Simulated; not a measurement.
## The puckered SnTe monolayer under a gate

Wanted: Fermi level and gate voltage of the puckered SnTe monolayer as it is charged.

Main program and level: unnamed code; plane-wave DFT, PBE-D3(BJ), built-in PAW.

**1. Starting point**

The cell holds 4 atoms: 2 Sn and 2 Te. Its edges and angles: a = 4.570 Å, b = 4.550 Å, c = 36.981 Å, α = 90.0°, β = 90.0°, γ = 90.0°. Vacuum lies along c.

Coordinates:

```cif
data_structure
_symmetry_space_group_name_H-M 'P 1'
_symmetry_Int_Tables_number 1
_cell_length_a 4.5700
_cell_length_b 4.5500
_cell_length_c 36.9808
_cell_angle_alpha 90.000
_cell_angle_beta 90.000
_cell_angle_gamma 90.000
_cell_volume 768.96
loop_
_atom_site_label
_atom_site_type_symbol
_atom_site_fract_x
_atom_site_fract_y
_atom_site_fract_z
_atom_site_occupancy
Sn1 Sn 0.06000 0.00000 0.45970 1
Te2 Te 0.44000 0.50000 0.46240 1
Te3 Te 0.94000 0.00000 0.53760 1
Sn4 Sn 0.56000 0.50000 0.54030 1
```

**2. Relaxing the slab**

The starting cell is a guess, so the in-plane lattice and the atoms are relaxed first, with the slab cut off from its images along the normal.

input.yaml reads:

```yaml
crystal:
  lattice:
    - [4.57, 0.0, 0.0]
    - [0.0, 4.55, 0.0]
    - [0.0, 0.0, 36.9807999994]
  atoms:
    - { symbol: Sn, position: [0.06, 0.0, 0.4596980055] }
    - { symbol: Te, position: [0.44, 0.5, 0.4624021114] }
    - { symbol: Te, position: [0.94, 0.0, 0.5375978886] }
    - { symbol: Sn, position: [0.56, 0.5, 0.5403019945] }
  periodic: [true, true, false]
kpoints:
  mp_grid: { grid: [8, 8, 1] }
hamiltonian:
  xc: pbe
  dispersion: d3bj
scf:
  occupations: { method: fermi_dirac, width: 0.05 }
  convergence: { dr2_threshold: 1.0e-09 }
relax:
  f_tol: 0.004
  max_steps: 90
  cell: {}
output:
  write_potential: true
  write_density: true
  volumetric_format: npy
```

Started as:

```
> dft run input.yaml --threads 4 --pin off --max-ram 12288MiB --backend cpu --events-out ev --progress --plain --runs-dir out
```

Numbers of over 12 decimals in the logs are rounded to 6 here.

Log:

```text
Warning: relax.cell: scf.convergence.dr2_threshold = 1e-9 eV is looser than the 2.37387077758e-10 eV advised for a relaxation that steers and ends on the stress (1e-10 eV for each atom of the cell: 4, times the square of relax.cell.stress_2d_tol = 0.05 N/m over 13.0 Å (the atoms' height at the walk's start and 5 Å past either face), 3.852e-2 GPa, over a crystal's default 0.05). What an SCF threshold leaves in a stress goes as its square root, and in the free energy as the threshold itself, and one threshold admits the most on a small cell: [figures from the program's tests cut] Set scf.convergence.dr2_threshold to 2.37387077758e-10 eV or tighter. [rest of the remark cut]
Engine: dft, aarch64-unknown-linux-gnu
Pseudopotentials: kind: paw
Pseudopotential: Sn, paw, valence charge 14, recommended cutoff 420 eV (normal), Sn.paw
Pseudopotential: Te, paw, valence charge 16, recommended cutoff 420 eV (normal), Te.paw
Functional definition: PBE
  parameter kappa = 0.804
  parameter beta = 0.066725
  exchange = pbe_x(kappa = kappa, mu = beta*pi^2/3)
  correlation = pbe_c(beta = beta)
Crystal: 4 atoms, lattice volume = 768.960 Å³
Basis set: ecut = 420 eV, 15035 PW (Γ), exchange–correlation on 64×64×500 points (8 copies of the dense FFT grid, shifted against one another)
Bands: 36, of which v1, the nominal top of the filled ones, is band 30 counted from 1 (29 counted from 0)
Symmetry: 4 space group operations
Space group: Pmn21 (ITA 31), of the structure as read, at distance tolerance 9.2e-5 Å
k-points: 25 of 64 (time reversal used)
Non-local potential: Sn, projectors of the file, l = 0: 2, l = 1: 2, l = 2: 2, l = 3: 2
Non-local potential: Te, projectors of the file, l = 0: 2, l = 1: 2, l = 2: 2, l = 3: 2
PAW form: soft (Blöchl's): semilocal exchange-correlation on the pseudo side does not see the compensation charge
PAW one-centre angular grid: Sn, 590 points (default); XC on 64 Gauss nodes
PAW one-centre angular grid: Te, 590 points (default); XC on 64 Gauss nodes
Initial density: superposition of atomic densities (neutral atoms: chi_scale 0, normalization atom), corrected by the library's trained network
Initial wavefunctions: pseudopotential atomic-orbital guess
Functional: x = pbe(κ = 0.804, μ = 0.219515), c = pbe(β = 0.066725)
SCF iter   1: F=—  HF=-26009.974363 eV  |F-HF|=—  |Δ(HF+E_count)|=         —  Δρ=7.43e-4  dr2=7.40e-3  ethr=1.77e-3  ⟨swp⟩=15.1  Hψ=5853  notcnv=0
preconditioner: auto → Resta (q_TF=auto, 1.783 Å⁻¹)  ε∞=1.6  [insulator: Δε(μ)=1.132 eV  Ē_g=7.770 eV  σ=0.050 eV  W_gap=1.00  n_scr=72 (ndim 8)  ℏωp=6.0 eV  f_vac=0.796  D(μ)=0.00/eV (n_scr^D=0)  ε∞_Penn≈1.6  vacuum switching on, ρ_ref=4.4e-3 e/Å³]
SCF iter   2: F=—  HF=-26009.973812 eV  |F-HF|=—  |Δ(HF+E_count)|=   5.51e-4  Δρ=3.71e-4  dr2=1.55e-3  ethr=1.23e-5  ⟨swp⟩=3.4  Hψ=2307  notcnv=0  defer=23
SCF iter   3: F=—  HF=-26009.973903 eV  |F-HF|=—  |Δ(HF+E_count)|=   9.13e-5  Δρ=1.55e-4  dr2=2.51e-4  ethr=2.59e-6  ⟨swp⟩=3.8  Hψ=2027  notcnv=0  defer=23
SCF iter   4: F=—  HF=-26009.974104 eV  |F-HF|=—  |Δ(HF+E_count)|=   2.00e-4  Δρ=5.70e-5  dr2=5.44e-5  ethr=4.18e-7  ⟨swp⟩=3.6  Hψ=2159  notcnv=0  defer=23
SCF iter   5: F=—  HF=-26009.974101 eV  |F-HF|=—  |Δ(HF+E_count)|=   2.41e-6  Δρ=2.37e-5  dr2=8.26e-6  ethr=9.07e-8  ⟨swp⟩=3.3  Hψ=1835  notcnv=0  defer=23
SCF iter   6: F=—  HF=-26009.974099 eV  |F-HF|=—  |Δ(HF+E_count)|=   1.87e-6  Δρ=4.72e-6  dr2=1.78e-7  ethr=1.38e-8  ⟨swp⟩=3.8  Hψ=1950  notcnv=0  defer=23
SCF iter   7: F=—  HF=-26009.974107 eV  |F-HF|=—  |Δ(HF+E_count)|=   7.60e-6  Δρ=1.40e-6  dr2=2.02e-8  ethr=2.96e-10  ⟨swp⟩=3.0  Hψ=1893  notcnv=0  defer=23
SCF iter   8: F=—  HF=-26009.974107 eV  |F-HF|=—  |Δ(HF+E_count)|=   2.29e-8  Δρ=4.44e-7  dr2=1.95e-9  ethr=3.37e-11  ⟨swp⟩=3.1  Hψ=1793  notcnv=0  defer=23
SCF iter   9: F=-26009.974107 eV  HF=-26009.974107 eV  |F-HF|=0.00e0  |Δ(HF+E_count)|=   1.40e-9  Δρ=1.11e-7  dr2=1.17e-10  ethr=1.67e-12  ⟨swp⟩=11.8  Hψ=6392  notcnv=0
SCF 1 converged in 9 iterations: F = -26009.974107 eV  dr2 = 1.17e-10
  greatest PAW one-centre occupation: 0.998 electrons in one spin orbital (limit 2), on the Te atom at site 1 (counted from 0), in its partial waves of l = 2
relax step   1: F+E_penalty+E_count = -26009.97410690 eV  Δ(F+E_penalty+E_count) = +0.000e0 eV  max|allowed force component| = 9.643e-1 eV/Å  Δτ_max = 0.0000 Å  P = +2.809 N/m  Ω = 768.960 Å³  fix = [c, alpha, beta]  reactions: c +0.000 N/m  (9 SCF iters, accepted)
Crystal: 4 atoms, lattice volume = 780.748 Å³
Basis set: ecut = 420 eV, 15271 PW (Γ), exchange–correlation on 64×64×500 points (8 copies of the dense FFT grid, shifted against one another)
Initial density: handed on by an earlier stage of this run
Initial wavefunctions: those handed on with the density
iter 1 solved again at ethr=2.36e-4 eV; its pass at ethr=3.10e-3 eV (dr2=1.42e-1 eV) is discarded
SCF iter   1: F=—  HF=-26010.258308 eV  |F-HF|=—  |Δ(HF+E_count)|=         —  Δρ=3.30e-3  dr2=1.44e-1  ethr=2.36e-4  ⟨swp⟩=3.1  Hψ=5970  notcnv=0
preconditioner: auto → Resta (q_TF=auto, 1.779 Å⁻¹)  ε∞=1.6  [insulator: Δε(μ)=1.088 eV  Ē_g=7.427 eV  σ=0.050 eV  W_gap=1.00  n_scr=72 (ndim 8)  ℏωp=5.9 eV  f_vac=0.794  D(μ)=0.00/eV (n_scr^D=0)  ε∞_Penn≈1.6  vacuum switching on, ρ_ref=4.0e-3 e/Å³]
SCF iter   2: F=—  HF=-26010.227634 eV  |F-HF|=—  |Δ(HF+E_count)|=   3.07e-2  Δρ=1.51e-3  dr2=1.62e-2  ethr=2.36e-4  ⟨swp⟩=4.6  Hψ=1794  notcnv=0
SCF iter   3: F=—  HF=-26010.227050 eV  |F-HF|=—  |Δ(HF+E_count)|=   5.84e-4  Δρ=6.49e-4  dr2=3.46e-3  ethr=2.70e-5  ⟨swp⟩=3.1  Hψ=1828  notcnv=0
SCF iter   4: F=—  HF=-26010.227513 eV  |F-HF|=—  |Δ(HF+E_count)|=   4.63e-4  Δρ=1.41e-4  dr2=3.20e-4  ethr=5.77e-6  ⟨swp⟩=3.4  Hψ=1536  notcnv=0
SCF iter   5: F=—  HF=-26010.227509 eV  |F-HF|=—  |Δ(HF+E_count)|=   3.23e-6  Δρ=5.17e-5  dr2=4.19e-5  ethr=5.33e-7  ⟨swp⟩=3.4  Hψ=1842  notcnv=0
SCF iter   6: F=—  HF=-26010.227484 eV  |F-HF|=—  |Δ(HF+E_count)|=   2.51e-5  Δρ=1.45e-5  dr2=1.42e-6  ethr=6.98e-8  ⟨swp⟩=3.2  Hψ=1579  notcnv=0
SCF iter   7: F=—  HF=-26010.227492 eV  |F-HF|=—  |Δ(HF+E_count)|=   7.30e-6  Δρ=4.07e-6  dr2=1.31e-7  ethr=2.37e-9  ⟨swp⟩=3.2  Hψ=1876  notcnv=0
SCF iter   8: F=—  HF=-26010.227492 eV  |F-HF|=—  |Δ(HF+E_count)|=   1.52e-7  Δρ=7.68e-7  dr2=4.42e-9  ethr=2.18e-10  ⟨swp⟩=3.0  Hψ=1690  notcnv=0
SCF iter   9: F=-26010.227492 eV  HF=-26010.227492 eV  |F-HF|=6.88e-10  |Δ(HF+E_count)|=   1.10e-8  Δρ=2.19e-7  dr2=3.57e-10  ethr=1.67e-12  ⟨swp⟩=12.7  Hψ=6664  notcnv=0
SCF 2 converged in 9 iterations: F = -26010.227492 eV  dr2 = 3.57e-10
[...]
SCF iter   3: F=—  HF=-26010.280354 eV  |F-HF|=—  |Δ(HF+E_count)|=   3.29e-4  Δρ=3.98e-4  dr2=9.58e-4  ethr=6.93e-6  ⟨swp⟩=3.1  Hψ=1870  notcnv=0
SCF iter   4: F=—  HF=-26010.280508 eV  |F-HF|=—  |Δ(HF+E_count)|=   1.54e-4  Δρ=7.14e-5  dr2=1.31e-4  ethr=1.60e-6  ⟨swp⟩=3.6  Hψ=1811  notcnv=0
SCF iter   5: F=—  HF=-26010.280483 eV  |F-HF|=—  |Δ(HF+E_count)|=   2.54e-5  Δρ=2.00e-5  dr2=3.74e-6  ethr=2.19e-7  ⟨swp⟩=3.7  Hψ=1914  notcnv=0
SCF iter   6: F=—  HF=-26010.280511 eV  |F-HF|=—  |Δ(HF+E_count)|=   2.74e-5  Δρ=6.49e-6  dr2=2.37e-7  ethr=6.24e-9  ⟨swp⟩=2.8  Hψ=1701  notcnv=0
SCF iter   7: F=—  HF=-26010.280511 eV  |F-HF|=—  |Δ(HF+E_count)|=   3.03e-7  Δρ=1.31e-6  dr2=1.15e-8  ethr=3.94e-10  ⟨swp⟩=3.0  Hψ=1808  notcnv=0
SCF iter   8: F=-26010.280511 eV  HF=-26010.280511 eV  |F-HF|=1.08e-9  |Δ(HF+E_count)|=   1.11e-8  Δρ=2.46e-7  dr2=3.46e-10  ethr=1.67e-12  ⟨swp⟩=10.3  Hψ=7355  notcnv=0
SCF 3 converged in 8 iterations: F = -26010.280511 eV  dr2 = 3.46e-10
relax step   3: F+E_penalty+E_count = -26010.28051085 eV  Δ(F+E_penalty+E_count) = -5.302e-2 eV  max|allowed force component| = 4.780e-2 eV/Å  Δτ_max = 0.1697 Å  P = +0.076 N/m  Ω = 784.048 Å³  energy of the carried Pulay correction = -4.565e-4 eV  fix = [c, alpha, beta]  reactions: c +0.000 N/m  (8 SCF iters, accepted)
[...]
relax step   4: F+E_penalty+E_count = -26010.28171392 eV  Δ(F+E_penalty+E_count) = -1.203e-3 eV  max|allowed force component| = 2.280e-2 eV/Å  Δτ_max = 0.0105 Å  P = -0.004 N/m  Ω = 785.002 Å³  energy of the carried Pulay correction = -4.850e-4 eV  fix = [c, alpha, beta]  reactions: c +0.000 N/m  (7 SCF iters, accepted)
[...]
relax step   5: F+E_penalty+E_count = -26010.28232769 eV  Δ(F+E_penalty+E_count) = -6.138e-4 eV  max|allowed force component| = 1.345e-2 eV/Å  Δτ_max = 0.0209 Å  P = +0.018 N/m  Ω = 785.922 Å³  energy of the carried Pulay correction = -5.125e-4 eV  fix = [c, alpha, beta]  reactions: c +0.000 N/m  (8 SCF iters, accepted)
[...]
relax step   6: F+E_penalty+E_count = -26010.28248275 eV  Δ(F+E_penalty+E_count) = -1.551e-4 eV  max|allowed force component| = 1.419e-3 eV/Å  Δτ_max = 0.0063 Å  P = -0.004 N/m  Ω = 786.062 Å³  energy of the carried Pulay correction = -5.167e-4 eV  fix = [c, alpha, beta]  reactions: c -0.000 N/m  (7 SCF iters, accepted)
Initial wavefunctions: pseudopotential atomic-orbital guess (no wavefunctions were taken with the density)
iter 1 solved again at ethr=1.64e-6 eV; its pass at ethr=3.10e-3 eV (dr2=9.85e-4 eV) is discarded
SCF iter   1: F=—  HF=-26010.279856 eV  |F-HF|=—  |Δ(HF+E_count)|=         —  Δρ=6.64e-5  dr2=8.28e-7  ethr=1.64e-6  ⟨swp⟩=5.8  Hψ=8701  notcnv=0  defer=1
eigensolver tolerance schedule: the retry pair's looser diagonalisation over-reported the residual by 1187.47 of it (diagonalisation noise at 1.69 of the residual, at the tolerance the schedule requests for it); recorded, not acted on — ethr = c·dr2/N_el stays at c = 1.0e-1
preconditioner: auto → Resta (q_TF=auto, 1.777 Å⁻¹)  ε∞=1.6  [insulator: Δε(μ)=0.961 eV  Ē_g=7.445 eV  σ=0.050 eV  W_gap=1.00  n_scr=72 (ndim 8)  ℏωp=5.9 eV  f_vac=0.797  D(μ)=0.00/eV (n_scr^D=0)  ε∞_Penn≈1.6  vacuum switching on, ρ_ref=4.0e-3 e/Å³]
SCF iter   2: F=—  HF=-26010.281862 eV  |F-HF|=—  |Δ(HF+E_count)|=   2.01e-3  Δρ=3.32e-5  dr2=2.09e-7  ethr=1.38e-9  ⟨swp⟩=4.0  Hψ=2051  notcnv=0
SCF iter   3: F=—  HF=-26010.282913 eV  |F-HF|=—  |Δ(HF+E_count)|=   1.05e-3  Δρ=3.28e-6  dr2=2.19e-8  ethr=3.48e-10  ⟨swp⟩=4.0  Hψ=1472  notcnv=0
SCF iter   4: F=—  HF=-26010.282945 eV  |F-HF|=—  |Δ(HF+E_count)|=   3.20e-5  Δρ=7.03e-7  dr2=1.91e-9  ethr=3.66e-11  ⟨swp⟩=4.2  Hψ=2205  notcnv=0
iter 5 met the thresholds in force, and the SCF goes on: an eigenvalue changes by 2.53 meV, over its tolerance of 1.11 meV (output.eigenvalues, Limitations)
SCF iter   5: F=-26010.282949 eV  HF=-26010.282948 eV  |F-HF|=3.81e-7  |Δ(HF+E_count)|=   2.96e-6  Δρ=1.81e-7  dr2=4.33e-10  ethr=1.67e-12  ⟨swp⟩=18.8  Hψ=7177  notcnv=0
SCF iter   6: F=-26010.282949 eV  HF=-26010.282949 eV  |F-HF|=3.72e-8  |Δ(HF+E_count)|=   3.44e-7  Δρ=4.36e-8  dr2=2.31e-11  ethr=1.00e-12  ⟨swp⟩=8.2  Hψ=5218  notcnv=0
SCF 7 converged in 6 iterations: F = -26010.282949 eV  dr2 = 2.31e-11
relax step   7: F+E_penalty+E_count = -26010.28294871 eV  Δ(F+E_penalty+E_count) = -4.660e-4 eV  max|allowed force component| = 1.455e-3 eV/Å  Δτ_max = 0.0000 Å  P = -0.007 N/m  Ω = 786.062 Å³  fix = [c, alpha, beta]  reactions: c -0.000 N/m  stress off target by 1.43e-2 N/m on what of the cell is left free  SCF on the basis re-selected at this cell (its energy is not comparable with the rows above)  (6 SCF iters)
basis re-selected at this cell: Δ(F+E_penalty+E_count) = -4.660e-4 eV, ΔP = -0.002 N/m vs the last step (what re-selecting the basis moved, of the pressure what is left beyond the Pulay correction that the steps carried, after the strain that the cell walked since its last selection, with what the two solves' SCF thresholds leave and, on support functions, any second-order correction that the steps lacked; it is no m [...]
SCF converged after 6 iterations
an eigenvalue changed by more than its tolerance at an iteration that met the thresholds in force, so the SCF went on 1 time: the last check found none over its tolerance
Free energy (F): -26010.282949 eV
Harris-Foulkes:  -26010.282949 eV  (|F-HF|=3.72e-8)
Internal energy: -26010.282942 eV  (E = F + TS)
E sigma→0 (E₀):  -26010.282945 eV
Entropy (-TS):   -0.000007 eV (-0.002 meV/atom)
Fermi energy:    -3.800592 eV
--- Per-component energies (eV) ---
  E_band       = -1508.768700
  E_kinetic    = 729.506233
  E_local      = -118947.982625  (includes V_loc(G=0)·N_el)
  E_nonlocal   = -686.077744
  E_hartree    = 59627.939193
  E_xc         = -1013.441295
  E_vxc        = -399.060938  (∫ρ·V_xc dr)
  E_paw        = -17591.428870  (= ΣΔE_a)
  E_vpaw       = -1461.031887  (= ΣTr[D̂ρ^β])
  E_aug_tail   = -0.000371  (compensation charges beyond the density's cutoff)
  E_ewald      = 51872.252204
  E_disp       = -1.049668  (pairwise vdW)
  E_smearing   = -0.000007  (= −TS)
  E_closure    = -0.000000  (closes the sum)
  Σ components = -26010.282949   (vs F -26010.282949, Δ=0.00e0)
--- Forces (eV/Å), atoms counted from 1 ---
  atom   1  Sn     0.00145541    -0.00000000     0.00007916
  atom   2  Te    -0.00145542     0.00000000    -0.00038817
  atom   3  Te    -0.00145542     0.00000000     0.00038817
  atom   4  Sn     0.00145541    -0.00000000    -0.00007916
  max |Σ_I F_I| component: 1.77e-8 eV/Å
--- 2D stress c σ (N/m, compression-positive) ---
       -0.014266      -0.000000      -0.000000
       -0.000000       0.000804      -0.000000
       -0.000000      -0.000000      -0.000000
  P = ½ c Tr σ = -0.0067 N/m
--- Band table (eV; the first three rows and the last of 25) ---
  k-point 0: bands = [... 26 lower, -7.0473, -5.9623, -5.9383, -5.0996, -2.8575, -1.5312, -0.9978, -0.7079, ... 2 higher]
  k-point 1: bands = [... 26 lower, -6.8534, -5.9434, -5.5882, -5.1387, -2.8775, -1.4478, -1.2688, -1.2281, ... 2 higher]
  k-point 2: bands = [... 26 lower, -6.4654, -5.7420, -5.2822, -5.0000, -2.8427, -2.4419, -2.2184, -1.4447, ... 2 higher]
  k-point 24: bands = [... 26 lower, -7.4391, -7.4391, -5.9931, -5.9931, -1.5766, -1.5766, -0.4055, -0.4055, ... 2 higher]
  the weakly bound empty levels are not read free of the cell's end (no_gap_told)
--- Relaxed structure (6 steps of the walk, 6 accepted, 1 SCFs on fresh bases) ---
  F+E_penalty+E_count = -26010.28294871 eV   max|allowed force component| = 1.455e-3 eV/Å   (the final SCF, on the basis selected at the relaxed cell)
  cell:  # Å, volume = 786.0621 Å³
    - [4.672972, 0, 0]
    - [0, 4.548701, 0]
    - [0, 0, 36.9807999994]
  atoms:
    - { symbol: Sn, position: [0.025621, 0, 0.463023] }
    - { symbol: Te, position: [0.474379, 0.5, 0.458110] }
    - { symbol: Te, position: [0.974379, 0, 0.541890] }
    - { symbol: Sn, position: [0.525621, 0.5, 0.536977] }
```

It took 1.7 min on 4 threads of Arm Neoverse V2, shared host; peak memory 1.3 GiB.

The steps of the relaxation:

```csv
step,energy less that of the first step (eV),largest force component (eV/Å),volume (Å³)
1,0.0000,0.9643,768.96
2,-0.2534,0.3999,780.75
3,-0.3064,0.0478,784.05
4,-0.3076,0.0228,785.00
5,-0.3082,0.0135,785.92
6,-0.3084,0.0014,786.06
7*,-0.3088,0.0015,786.06
```

Relaxation steps marked * repeat the geometry before them on a plane-wave basis chosen anew for their cell, so energy and pressure can jump there.

Forces are held to the 4 operations that the run works with; a distortion that breaks them can't arise in this run.

```csv
cell as run,before,after,change
a (Å),4.570,4.673,+2.3 %
b (Å),4.550,4.549,-0.0 %
```

The atoms that moved most (Å, along periodic axes as changes of fractional coordinates times the final cell, across vacuum about the mean position):

```csv
atom,dx,dy,dz,length
Te2,0.161,0.000,-0.159,0.226
Te3,0.161,0.000,0.159,0.226
Sn1,-0.161,0.000,0.123,0.202
Sn4,-0.161,0.000,-0.123,0.202
```

The relaxed structure:

```cif
data_structure
_symmetry_space_group_name_H-M 'P 1'
_symmetry_Int_Tables_number 1
_cell_length_a 4.6730
_cell_length_b 4.5487
_cell_length_c 36.9808
_cell_angle_alpha 90.000
_cell_angle_beta 90.000
_cell_angle_gamma 90.000
_cell_volume 786.06
loop_
_atom_site_label
_atom_site_type_symbol
_atom_site_fract_x
_atom_site_fract_y
_atom_site_fract_z
_atom_site_occupancy
Sn1 Sn 0.02562 0.00000 0.46302 1
Te2 Te 0.47438 0.50000 0.45811 1
Te3 Te 0.97438 0.00000 0.54189 1
Sn4 Sn 0.52562 0.50000 0.53698 1
```

The lattice constant a goes from 4.570 to 4.673 Å.

(Continued in part 2 of 4.)

[Logs are printed without paths, hosts, clocks, repeated set-up lines and the standing remarks that a program may print on its own settings, such as how far it seeks lower states.]

[Hosts, paths, dates, database ids (printed as entryN), source tags and the programs' standing remarks are cut or masked in the printed files.]

[Maps of the electrostatic potential energy from the program leave out the sawtooth potential of an applied field or a dipole correction, so their vacuum need not be flat; planar profiles and work functions include it.]
